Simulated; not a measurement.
Computed with DFT PBE, scalar-relativistic, plane waves, PAW. All cells share a 420 eV cutoff and Γ-centred k meshes spaced at most about 0.3 Å⁻¹ (2π included). No spin polarisation.

All energies are static (0 K, no zero-point motion).

**Question.** Order these relaxed structures of Be₂CdTe₃ by energy, lowest first, with the energy over the lowest of them.
A.

```xyz
6
Lattice="-2.0849 6.3083 3.0231 2.0849 -6.3083 3.0231 2.0849 6.3083 -3.0231" Properties=species:S:1:pos:R:3 pbc="T T T"
Be    2.0849    2.1601    3.0209
Be    2.0849   -2.1601    3.0209
Cd    0.0000    0.0000    6.0051
Te    0.0000    2.3315    4.3830
Te    2.0849    3.9768    1.3599
Te    2.0849    0.0000    1.8605
```

B.

```xyz
6
Lattice="-2.0862 2.0862 9.2152 2.0862 -2.0862 9.2152 2.0862 2.0862 -9.2152" Properties=species:S:1:pos:R:3 pbc="T T T"
Be    0.0000    0.0000   12.4444
Be    0.0000    0.0000    5.9859
Cd    0.0000    0.0000    0.0000
Te    2.0862    0.0000    7.3250
Te    2.0862    0.0000    1.8902
Te    0.0000    2.0862    4.6076
```

C.

```xyz
6
Lattice="4.2012 0.0000 0.0000 -2.1006 3.6383 0.0000 0.0000 0.0000 10.5387" Properties=species:S:1:pos:R:3 pbc="T T T"
Be    2.1006    1.2128    6.8764
Be    0.0000    2.4256    3.6696
Cd    0.0000    0.0000    0.0999
Te    2.1006    1.2128    9.3033
Te    0.0000    0.0000    2.9149
Te    0.0000    2.4256    6.1175
```

**Answer.** A (0 meV/atom), B (20 meV/atom), C (53 meV/atom). Forms: A Imm2; B I-4m2; C P3m1. Counting Te atoms around Be and Cd (those within 1.25 times the shortest such distance or 1.15 times the sum of covalent radii, 1.27 where that leaves under three): A has Be 4, Cd 4; B has Be 4, Cd 4; C has Be 4, Cd 4. All come from invented guesses. The lowest form computed isn't among them: it has Be and Cd ordered on wurtzite sites, space group Cmc2_1 (No. 36), 26.4 Å³/atom and lies 10 meV/atom below the best shown.

These runs have no spin–orbit coupling, which can matter for Te. Cells relaxed within their symmetry can be saddle points. Some structure types and database cells were kept out of the candidates from the start, so a known form may be missing.
